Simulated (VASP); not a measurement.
The system is YAu2.

```xyz
3
Lattice="4.2500 0.0000 0.0000 0.0000 4.2500 0.0000 0.0000 0.0000 4.2110" Properties=species:S:1:pos:R:3 pbc="T T T"
Y     0.0000    0.0000    0.0000
Au    0.0000    2.1250    2.1055
Au    2.1250    0.0000    2.1055
```

The cell was built by a generator and needn't be a form met in nature.

```yaml
Program: VASP 6.6.1
Task: relaxation of cell and atoms
Functional: LDA
Potentials_or_basis: VASP PAW LDA potentials, release 64 (Y_sv, Au)
Cutoff: 600 eV
k_mesh: 6 × 6 × 6
Occupations: fermi-dirac, width 0.05 eV
Spin: no spin polarisation
```

At the start: pressure -6.3 GPa; volume 25.35 Å³/atom.

Q: How do energy, volume and symmetry change on relaxing?

A: Over 7 steps the energy falls by 47.6 meV/atom and the volume is 23.11 Å³/atom (-8.9 %); space group P4/mmm (No. 123, to 0.05 Å).

The path:
| step | energy change (eV) | largest force (eV/Å) | pressure (GPa) | volume (Å³) |
| --- | --- | --- | --- | --- |
| 1 | 0.0000 | 0.0000 | -6.28 | 76.06 |
| 2 | -0.0502 | 0.0000 | 6.59 | 65.64 |
| 3 | -0.1315 | 0.0000 | -0.03 | 69.92 |
| 4 | -0.1315 | 0.0000 | 0.12 | 69.80 |
| 5 | -0.1361 | 0.0000 | 0.11 | 69.70 |
| 6 | -0.1423 | 0.0000 | 0.01 | 69.42 |
| 7 | -0.1427 | 0.0000 | -0.01 | 69.32 |

Final structure:
```cif
data_structure
_symmetry_space_group_name_H-M 'P 1'
_symmetry_Int_Tables_number 1
_cell_length_a 4.0516
_cell_length_b 4.0516
_cell_length_c 4.2229
_cell_angle_alpha 90.000
_cell_angle_beta 90.000
_cell_angle_gamma 90.000
_cell_volume 69.32
loop_
_atom_site_label
_atom_site_type_symbol
_atom_site_fract_x
_atom_site_fract_y
_atom_site_fract_z
_atom_site_occupancy
Y1 Y 0.00000 0.00000 0.00000 1
Au1 Au 0.00000 0.50000 0.50000 1
Au2 Au 0.50000 0.00000 0.50000 1
```

The LDA cell relaxation behind this (3 atoms in its input) needed 2.7 min (wall time) on one MPI rank of Intel Xeon Platinum 8488C (Sapphire Rapids). Command: `mpirun -np 1 vasp_std > vasp.out`. The host was shared with other jobs.
